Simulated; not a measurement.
## One structure, 3 elements: FeSi3, Si3Ru, Si3Os

Plane-wave DFT with scalar-relativistic PAW potentials, cutoff 420 eV, Γ-centred meshes chosen by cell and gap, Gaussian smearing with energies taken to zero width. Every cell was relaxed (cell and atoms) in a run of its own, within the symmetry of its start. Functional: PBE.

All members share space group Pm-3n and the same sites; only the element on one set of sites changes (Fe, Ru, Os). Members needn't be the stable form of their composition. Energies over the elements, where given, are against the elements' standard states in the same functional (H₂, N₂, O₂ and halogens uncorrected, Hg as a solid). The first member:

Space group Pm-3n (No. 223). a = 4.644 Å, b = 4.644 Å, c = 4.644 Å, α = 90.00°, β = 90.00°, γ = 90.00°
| atom | site | symmetry | x | y | z |
| --- | --- | --- | --- | --- | --- |
| Fe | 2a | m-3. | 0.0000 | 0.0000 | 0.0000 |
| Si | 6c | -4m.2 | 0.0000 | 0.5000 | 0.2500 |

Task: How do size, gap and binding change down the group?

Result:
| compound | V (Å³/atom) | a (Å) | energy over elements (eV/atom) | largest moment (μB) |
| --- | --- | --- | --- | --- |
| FeSi3 | 12.52 | 4.644 | 0.171 | 1.34 |
| Si3Ru | 13.60 | 4.774 | 0.079 | no spin |
| Si3Os | 13.70 | 4.785 | 0.240 | no spin |

Over the series the volume grows at each step down the group; all are metallic on the mesh; none is bound against its elements in this structure, and Ru comes closest. Os is hardly larger than Ru here (13.70 against 13.60 Å³/atom), as one expects from the lanthanide contraction and relativistic shrinking of 6s.

Spin-orbit coupling is left out, which matters for the bands of heavy elements. Only parallel moments were tried here. Magnetic cells started from one order each; another order can shift an energy by tens of meV per atom.

Cost: 7 timed runs behind this took 1.4 to 83 s of wall time each (median 13 s), on 1 to 4 threads of various AMD EPYC, Arm Neoverse and Intel Xeon processors (where recorded). Launch command of the longest: `dft run input.yaml --threads 1 --pin off --max-ram 2560MiB --backend cpu --events-out ev --progress --plain --runs-dir out`. Some hosts were shared with other jobs. The program was a development build.
